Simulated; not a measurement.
# GaAs (wurtzite type) under strong compression

```
Ga As
1.0
     4.05027    0.00000    0.00000
    -2.02514    3.50764    0.00000
     0.00000    0.00000    6.67585
Ga As
2 2
Direct
  0.33333 0.66667 0.00096
  0.66667 0.33333 0.50096
  0.33333 0.66667 0.37504
  0.66667 0.33333 0.87504
```

The cell comes from a relaxation on PAW files under the same functional, begun from a prototype that needn't be the stable phase.

Its volume is scaled, and at each volume shape and atoms are relaxed on PAW files; all methods then take that cell.

Level of theory: DFT with PBE, scalar-relativistic, in the program; a Γ-centred 9×9×5 k mesh, Fermi–Dirac smearing of 0.1 eV, no spin polarisation. LAPW: all electrons, basis error target 1 meV/atom; PAW: frozen-core files, cutoff 420 eV.

Energies are extrapolated to zero smearing and count from the unscaled cell; pressure is positive in compression; gaps take the mesh and a band path. No temperature or zero-point motion is included.

| V/V0 | V (Å³/atom) | P LAPW (GPa) | ΔE LAPW (eV/atom) | P PAW − LAPW (GPa) | ΔE PAW − LAPW (meV/atom) | gap (eV) | space group | shortest distance (Å) |
| --- | --- | --- | --- | --- | --- | --- | --- | --- |
| 1.00 | 23.71 | 0.00 | 0.000 | 0.00 | 0.0 | 0.17 | P6_3mc | 2.485 |
| 0.94 | 22.29 | 4.30 | 0.018 | 0.00 | 0.0 | – | P6_3mc | 2.435 |
| 0.88 | 20.87 | 10.39 | 0.081 | 0.00 | 0.1 | – | P6_3mc | 2.382 |
| 0.80 | 18.97 | 22.6 | 0.271 | 0.02 | 0.2 | – | P6_3mc | 2.309 |
| 0.72 | 17.07 | ? | ? | ? | ? | ? | ? | ? |
| 0.64 | 15.17 | 73.6 | 1.314 | 0.09 | 1.3 | – | P6_3mc | 2.139 |

Question: Fit the Vinet equation to the LAPW pressures shown (residuals weighted by 1/(|P| + 0.03·Pmax)), and predict the pressure of the withheld row.

Answer: The fit gives V0 = 23.71 Å³/atom, B0 = 60.1 GPa and B0′ = 4.79. At 17.07 Å³/atom, x = (V/V0)^(1/3) = 0.8963, and P = 3·B0·(1 − x)/x²·exp[1.5·(B0′ − 1)·(1 − x)] = 42.0 GPa. The run itself gave 42.0 GPa (-0.2 % off) and ΔE = 0.644 eV/atom.

Question: How do the Löwdin populations by LAPW change from the unscaled cell to the last row?

Answer: Ga 4s 1.11 → 0.91, Ga 4p 1.85 → 2.15, As 4s 1.47 → 1.25, As 4p 3.57 → 3.75 electrons an atom. These are projections on the shells that the free atoms fill; 0.08 e a cell lies outside them at the start and 0.09 e at the end.

Cost: 12 timed runs behind this (inputs of 4 atoms) needed 7.9 s to 1.9 min of wall time each (median 49 s), on one thread of Intel Xeon Platinum 8375C (Ice Lake). Launch command: `dft run input.yaml --threads 1 --pin off --max-ram 3072MiB --backend cpu --events-out ev --progress --plain --runs-dir out`. The hosts were shared, so the times are rough. The program was a development build.
